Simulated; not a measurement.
## Al5Ga: a bulk modulus from differences

It was reached by relaxing an invented guess, and it needn't be the stable form of this composition.

Method: DFT PBE, scalar-relativistic, plane waves, PAW. Settings of the last relaxation (6-atom cell): 420 eV, 12×12×4 k points, Gaussian smearing of 0.10 eV, no spin polarisation.

```
CELL_PARAMETERS angstrom
2.88104 0.00000 0.00000
-1.44052 2.49505 0.00000
0.00000 0.00000 14.00787
ATOMIC_POSITIONS crystal
Al 0.66667 0.33333 0.83103
Al 0.33333 0.66667 0.66600
Al 0.33333 0.66667 0.16897
Al 0.66667 0.33333 0.33400
Al 0.00000 0.00000 0.50000
Ga 0.00000 0.00000 0.00000
```

The cell was set to several volumes, with shape and atoms relaxed at each where symmetry leaves them free. Pressure is positive in compression, and energies count from the lowest row. No row has a gap on its mesh.

```
row  V (Å³/atom)  P (GPa)  ΔE (meV/atom)
  1       14.768    12.35           68.7
  2       15.272        ?              ?
  3       15.775     5.12           15.1
  4       16.279     2.33            3.5
  5       16.782    -0.02            0.0
  6       17.286    -1.98            3.3
  7       17.789    -3.63           12.2
  8       18.460    -5.40           31.3
```

Question: Find B = −V·ΔP/ΔV from rows 4 and 6 and from rows 1 and 3, and from the two its slope B′ and its value B0 at zero pressure.

Answer: Rows 4 and 6 give −(16.279 + 17.286)/2 × (-1.98 − (2.33))/(17.286 − 16.279) = 71.8 GPa at a mean pressure of 0.18 GPa. Rows 1 and 3 give −(14.768 + 15.775)/2 × (5.12 − (12.35))/(15.775 − 14.768) = 109.6 GPa at a mean pressure of 8.73 GPa. So B′ = (109.6 − 71.8)/(8.73 − (0.18)) = 4.42 and B0 = 71.8 − 4.42 × (0.18) = 71.0 GPa. A third-order Birch–Murnaghan fit to all the energies gives B0 = 71.4 GPa and B′ = 4.8.

Question: Estimate the pressure and energy of row 2.

Answer: From row 5, V0 = 16.782 × (1 + (-0.02)/71.0) = 16.777 Å³/atom. Murnaghan's form P = (B0/B′)·[(V0/V)^B′ − 1] gives (71.0/4.42) × [(16.777/15.272)^4.42 − 1] = 8.27 GPa; the computed pressure is 8.42 GPa, so the estimate is off by -0.15 GPa. The work of compression from row 3, with the mean of the two pressures, gives ΔE = 15.1 + (8.27 + 5.12)/2 × (15.775 − 15.272)/160.2 × 1000 = 36.1 meV/atom (1 eV/Å³ = 160.2 GPa); the computed value is 36.2 meV/atom.

All volumes keep the k mesh of the relaxed cell. A later test with randomly moved atoms came back to the same energy, though modes that don't fit the test's cell weren't probed.

Wall times with 6 atoms in the input, where recorded: PBE cell relaxation (2 runs), 6.5 to 34 s each; PBE fixed-volume relaxation (7 runs), 22 to 30 s each. They ran on one thread of Arm Neoverse V2. Launch command: `dft run input.yaml --threads 1 --pin off --max-ram 2560MiB --backend cpu --events-out ev --progress --plain --runs-dir out`. The times give a sense of scale, and aren't a controlled comparison. The hosts were shared, so the times are rough. The program was a development build.
